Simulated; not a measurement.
**Ba2YRuO6, double type: relaxing the atoms in a fixed cell**

The start is Ba2YRuO6, double type, a known structure type filled with other elements, at an estimated volume. Where does it settle when we relax the atoms in a fixed cell, and what is it like there?

Computed, not measured: unnamed code, DFT, PBE, with U_eff = 2.94 eV on Ru d, collinear spin, plane waves, PAW.

### Step 1. The cell

The structure is cubic, space group Fm-3m (No. 225). The conventional cell has a = 8.430 Å, b = 8.430 Å, c = 8.430 Å, α = 90.00°, β = 90.00°, γ = 90.00°. Ru (site symmetry m-3m) has 6 O at 1.99 Å as nearest neighbours. Y (site symmetry m-3m) is surrounded by 6 O at 2.23 Å. Ba (site symmetry -43m) is surrounded by 12 O at 2.98 Å. O (site symmetry 4mm) has 1 Ru at 1.99 Å and 1 Y at 2.23 Å as nearest neighbours.

As a file:

```
Ru Y Ba O
1.0
     0.00000    4.21518    4.21518
     4.21518    0.00000    4.21518
     4.21518    4.21518    0.00000
Ru Y Ba O
1 1 2 6
Direct
  0.00000 0.00000 0.00000
  0.50000 0.50000 0.50000
  0.25000 0.25000 0.25000
  0.75000 0.75000 0.75000
  0.76452 0.23548 0.23548
  0.23548 0.76452 0.76452
  0.23548 0.76452 0.23548
  0.76452 0.23548 0.76452
  0.23548 0.23548 0.76452
  0.76452 0.76452 0.23548
```

The first density is read from a saved solution for the starting cell.

### Step 2. The relaxation

Input file input.yaml:

```yaml
crystal:
  lattice:
    - [0.0, 4.2151795, 4.2151795]
    - [4.2151795, 0.0, 4.2151795]
    - [4.2151795, 4.2151795, 0.0]
  atoms:
    - { symbol: Ru, position: [0.0, 0.0, 0.0], spin: 3.0 }
    - { symbol: "Y", position: [0.5, 0.5, 0.5] }
    - { symbol: Ba, position: [0.25, 0.25, 0.25] }
    - { symbol: Ba, position: [0.75, 0.75, 0.75] }
    - { symbol: O, position: [0.76452017, 0.23547983, 0.23547983] }
    - { symbol: O, position: [0.23547983, 0.76452017, 0.76452017] }
    - { symbol: O, position: [0.23547983, 0.76452017, 0.23547983] }
    - { symbol: O, position: [0.76452017, 0.23547983, 0.76452017] }
    - { symbol: O, position: [0.23547983, 0.23547983, 0.76452017] }
    - { symbol: O, position: [0.76452017, 0.76452017, 0.23547983] }
kpoints:
  mp_grid: { grid: [5, 5, 5], shift: [0, 0, 0] }
magnetization:
  spin_polarized: true
scf:
  occupations: { method: gaussian, width: 0.0452 }
  lower_state_search: "off"
hamiltonian:
  pseudopotentials: { kind: paw }
  xc: pbe
  hubbard:
    projectors: all-electron-ortho-atomic
    sites: [{ species: Ru, l: d, u_eff: 2.94 }]
basis:
  ecutwfc: 420
  fft_grid_basis: typed
relax:
  max_steps: 40
  f_tol: 0.03
output:
  forces: true
  stress: true
  eigenvalues: true
  bader: true
  populations: true
  elf: true
  write_potential: true
  volumetric_format: npy
  dos:
    e_range: [-12, 8]
    de: 0.05
    projected: { site_lists: { Ba: [Ba], O: [O], Ru: [Ru], "Y": ["Y"] } }
  write_density: true
checkpoint:
  read: saved_state
```

Command:

```sh
$ dft run input.yaml --threads 2 --pin off --max-ram 4096MiB --backend cpu --events-out ev --progress --plain --runs-dir out
```

The program printed:

```text
Warning: output.stress: scf.convergence.dr2_threshold = 1e-7 eV (the SCF's general default) is looser than the 1e-9 eV advised for a printed stress (1e-10 eV for each atom of the cell: 10). What an SCF threshold leaves in a stress goes as its square root, and in the free energy as the threshold itself, and one threshold admits the most on a small cell: of the crystals measured, under no hybrid functional and no lock of the moments, on runs that ended without the residual-converged pass, on stresses that held no estimate of that error, the worst erred by over 100 MPa in a component at 1e-7 eV an atom and by under 5 at 1e-10. Every solve of this run answers to scf.convergence.dr2_threshold, and the tensor of one is reported: a single SCF on the reported geometry and on this run's grids (its basis.xc_grid and basis.ecutrho_ratio typed), with scf.convergence.dr2_threshold at 1e-9 eV or tighter, prints it and tightens no other solve. Else set scf.convergence.dr2_threshold to 1e-9 eV or tighter. The threshold is an SCF's pass mark: one that does not reach it within its budget of iterations ends unconverged, or closes short of it on a stop that the run arms, and scf.convergence.dr2_threshold's page says what that costs each kind of run
Warning: checkpoint.read: basis.xc_grid differs: saved 1, current 2 (points along each axis for each point of the dense box; where the key is left out runs that use forces, runs that use the stress, dielectric runs by a finite field, finite-displacement phonons, runs of phonons.displacement_patterns under a GGA or a meta-GGA, phonons by method: dfpt, dielectric runs by the response, runs on support functions, runs on PAW files under a meta-GGA or a hybrid on one, runs at kind: all_electron or under a hybrid on a GGA, runs under a text's formulas of a gradient, and runs on PAW files that evaluate rPW86 or Becke's exchange or LYP's correlation can take a finer level, which can go by the root key accuracy; a number is taken as typed: the saved number, typed, holds this deck to the state's level, where the deck is accepted there); the SCF iterates at this deck's level from the saved density; a trajectory continued from that state goes on on another energy surface; basis.xc_grid: 1, typed and accepted, keeps it on the saved one
Warning: RAYON_NUM_THREADS=2 ignored (pool sized by the plan → 2); use --threads N
Ru: projections on atomic orbitals take those of the free atom [Ar 3d10] 4s2 4p6 4d7 5s1, of charge +0.00 (hamiltonian.pseudopotentials.projection_atoms); the dataset's partial waves leave at most 8.1e-6 of an orbital's norm unspanned inside its sphere
Y: projections on atomic orbitals take those of the free atom [Ar 3d10] 4s2 4p6 4d1 5s2, of charge +0.00 (hamiltonian.pseudopotentials.projection_atoms); the dataset's partial waves leave at most 3.7e-6 of an orbital's norm unspanned inside its sphere
Ba: projections on atomic orbitals take those of the free atom [Kr 4d10] 5s2 5p6 6s2, of charge +0.00 (hamiltonian.pseudopotentials.projection_atoms); the dataset's partial waves leave at most 9.7e-6 of an orbital's norm unspanned inside its sphere
O: projections on atomic orbitals take those of the free atom [He] 2s2 2p4, of charge +0.00 (hamiltonian.pseudopotentials.projection_atoms); the dataset's partial waves leave at most 1.9e-8 of an orbital's norm unspanned inside its sphere
Engine: dft, x86_64-unknown-linux-gnu
Pseudopotentials: kind: paw
Pseudopotential: Ru, paw, valence charge 16, recommended cutoff 420 eV (normal), Ru.paw
Pseudopotential: Y, paw, valence charge 11, recommended cutoff 420 eV (normal), Y.paw
Pseudopotential: Ba, paw, valence charge 10, recommended cutoff 420 eV (normal), Ba.paw
Pseudopotential: O, paw, valence charge 6, recommended cutoff 420 eV (normal), O.paw
Functional definition: PBE
  parameter kappa = 0.804
  parameter beta = 0.06672455060314922
  exchange = pbe_x(kappa = kappa, mu = beta*pi^2/3)
  correlation = pbe_c(beta = beta)
Crystal: 10 atoms, lattice volume = 149.788 Å³
Basis set: ecut = 420 eV, 2891 PW (Γ), exchange–correlation on 80×80×80 points (8 copies of the dense FFT grid, shifted against one another)
Bands: 53, of which v1, the nominal top of the filled ones, is band 42 counted from 1 (41 counted from 0)
Symmetry: 48 space group operations
Space group: Fm-3m (ITA 225), of the structure as read, at distance tolerance 5.3e-5 Å
Magnetic group: BNS 225.116 (UNI 1618), of the structure as read, at distance tolerance 5.3e-5 Å
k-points: 10 of 125
Non-local potential: Ru, projectors of the file, l = 0: 3, l = 1: 2, l = 2: 2, l = 3: 1
Non-local potential: Y, projectors of the file, l = 0: 3, l = 1: 2, l = 2: 2, l = 3: 1
Non-local potential: Ba, projectors of the file, l = 0: 3, l = 1: 2, l = 2: 2, l = 3: 2
Non-local potential: O, projectors of the file, l = 0: 2, l = 1: 2, l = 2: 1
PAW form: soft (Blöchl's): semilocal exchange-correlation on the pseudo side does not see the compensation charge
PAW one-centre angular grid: Ru, 590 points (default); XC on 64 Gauss nodes
PAW one-centre angular grid: Y, 590 points (default); XC on 64 Gauss nodes
PAW one-centre angular grid: Ba, 194 points (default); XC on 64 Gauss nodes
PAW one-centre angular grid: O, 110 points (default); XC on 64 Gauss nodes
Initial density: read from a saved state, or passed on in memory by an earlier SCF of this step, an earlier step, the calling program or the single point that the run made first
Starting moments: Σ|m| = 3 μB on 1 of 10 sites; this step starts from the density that it was given
Initial wavefunctions: pseudopotential atomic-orbital guess
Functional: x = pbe(κ = 0.804, μ = 0.2195149727645171), c = pbe(β = 0.06672455060314922)
iter 1 solved again at ethr=8.86e-6 eV; its pass at ethr=3.10e-3 eV (dr2=7.35e-3 eV) is discarded
SCF iter   1: F=—  HF=-25037.929534 eV  |F-HF|=—  |Δ(HF+E_count)|=         —  Δρ=8.67e-3 (↑8.67e-3 ↓2.41e-3)  dr2=6.76e-3  dr2_m=3.15e-2  M=3.000 μB ∫|m|=3.107 μB  β_m=0.30  ethr=8.86e-6  ⟨swp⟩=2.8  Hψ=7004  notcnv=0
preconditioner: auto → Resta (q_TF=auto, 2.473 Å⁻¹)  ε∞=4.4  [insulator: Δε(μ)=0.940 eV  Ē_g=14.039 eV  σ=0.045 eV  W_gap=1.00  n_scr=50 (ndim 8)  ℏωp=25.9 eV  f_vac=0.000  D(μ)=0.00/eV (n_scr^D=0)  ε∞_Penn≈4.4]
spin=Collinear: Resta preconditioning applied to the charge; magnetization (m = ρ↑ − ρ↓) channel mixes plain (no charge-response kernel on spin).
SCF iter   2: F=—  HF=-25038.066596 eV  |F-HF|=—  |Δ(HF+E_count)|=   1.37e-1  Δρ=6.13e-3 (↑6.13e-3 ↓1.69e-3)  dr2=3.43e-3  dr2_m=1.57e-2  M=3.000 μB ∫|m|=3.106 μB  β_m=0.30  ethr=8.15e-6  ⟨swp⟩=2.3  Hψ=1729  notcnv=0
SCF iter   3: F=—  HF=-25038.157320 eV  |F-HF|=—  |Δ(HF+E_count)|=   9.07e-2  Δρ=2.40e-3 (↑2.40e-3 ↓2.25e-3)  dr2=1.97e-5  dr2_m=7.42e-3  M=3.000 μB ∫|m|=3.105 μB  β_m=1.00  ethr=4.14e-6  ⟨swp⟩=2.5  Hψ=2107  notcnv=0
SCF iter   4: F=—  HF=-25038.225122 eV  |F-HF|=—  |Δ(HF+E_count)|=   6.78e-2  Δρ=1.18e-4 (↑1.18e-4 ↓9.43e-5)  dr2=2.50e-5  dr2_m=7.02e-6  M=3.000 μB ∫|m|=3.105 μB  β_m=1.00  ethr=2.38e-8  ⟨swp⟩=3.2  Hψ=2904  notcnv=0
SCF iter   5: F=—  HF=-25038.225193 eV  |F-HF|=—  |Δ(HF+E_count)|=   7.16e-5  Δρ=4.06e-5 (↑4.06e-5 ↓4.00e-5)  dr2=5.29e-6  dr2_m=1.35e-7  M=3.000 μB ∫|m|=3.105 μB  β_m=0.30  ethr=2.38e-8  ⟨swp⟩=2.0  Hψ=1795  notcnv=0
Mixer restart at iter 5: flushing history
spin-set hold released at iteration 5 (site moments contracting): the magnetisation degrees of freedom join the quasi-Newton model from the next iteration; the mixer history was flushed
SCF iter   6: F=—  HF=-25038.225195 eV  |F-HF|=—  |Δ(HF+E_count)|=   1.99e-6  Δρ=3.04e-5 (↑3.00e-5 ↓3.04e-5)  dr2=3.21e-6  dr2_m=9.92e-8  M=3.000 μB ∫|m|=3.105 μB  β_m=0.65  ethr=6.38e-9  ⟨swp⟩=1.2  Hψ=1065  notcnv=0
SCF iter   7: F=—  HF=-25038.225197 eV  |F-HF|=—  |Δ(HF+E_count)|=   2.29e-6  Δρ=1.01e-5 (↑1.01e-5 ↓8.24e-6)  dr2=5.65e-7  dr2_m=6.15e-9  M=3.000 μB ∫|m|=3.105 μB  β_m=0.55  ethr=3.86e-9  ⟨swp⟩=2.0  Hψ=1770  notcnv=0
SCF iter   8: F=-25038.225197 eV  HF=-25038.225197 eV  |F-HF|=1.16e-8  |Δ(HF+E_count)|=   7.28e-8  Δρ=3.59e-6 (↑3.11e-6 ↓3.59e-6)  dr2=3.42e-8  dr2_m=6.83e-9  M=3.000 μB ∫|m|=3.105 μB  ethr=1.20e-10  ⟨swp⟩=8.1  Hψ=6979  notcnv=0
SCF 1 converged in 8 iterations: F = -25038.225197 eV  dr2 = 3.42e-8
relax step   1: F+E_penalty+E_count = -25038.22519737 eV  Δ(F+E_penalty+E_count) = +0.000e0 eV  max|allowed force component| = 2.108e-1 eV/Å  Δτ_max = 0.0000 Å  (8 SCF iters, accepted)
Initial density: handed on by an earlier stage of this run
Initial wavefunctions: those handed on with the density
iter 1 solved again at ethr=1.50e-6 eV; its pass at ethr=3.10e-3 eV (dr2=1.24e-3 eV) is discarded
SCF iter   1: F=—  HF=-25038.229634 eV  |F-HF|=—  |Δ(HF+E_count)|=         —  Δρ=6.62e-4 (↑6.62e-4 ↓5.42e-4)  dr2=1.23e-3  dr2_m=8.38e-5  M=3.000 μB ∫|m|=3.104 μB  β_m=0.30  ethr=1.50e-6  ⟨swp⟩=1.6  Hψ=2686  notcnv=0  defer=116
preconditioner: auto → Resta (q_TF=auto, 2.473 Å⁻¹)  ε∞=4.4  [insulator: Δε(μ)=0.960 eV  Ē_g=14.053 eV  σ=0.045 eV  W_gap=1.00  n_scr=50 (ndim 8)  ℏωp=25.9 eV  f_vac=0.000  D(μ)=0.00/eV (n_scr^D=0)  ε∞_Penn≈4.4]
spin=Collinear: Resta preconditioning applied to the charge; magnetization (m = ρ↑ − ρ↓) channel mixes plain (no charge-response kernel on spin).
SCF iter   2: F=—  HF=-25038.229465 eV  |F-HF|=—  |Δ(HF+E_count)|=   1.69e-4  Δρ=3.81e-4 (↑3.81e-4 ↓2.17e-4)  dr2=1.61e-4  dr2_m=4.50e-5  M=3.000 μB ∫|m|=3.104 μB  β_m=0.35  ethr=1.49e-6  ⟨swp⟩=2.0  Hψ=1274  notcnv=0  defer=116
```

(Part 1 of 2 ends here.)

Timing: the run behind this (10 atoms in its input) took 43 s of wall time on 2 threads of Intel Xeon Platinum 8488C (Sapphire Rapids), with a peak memory of 0.67 GiB. The host was shared, and the program was a development build.
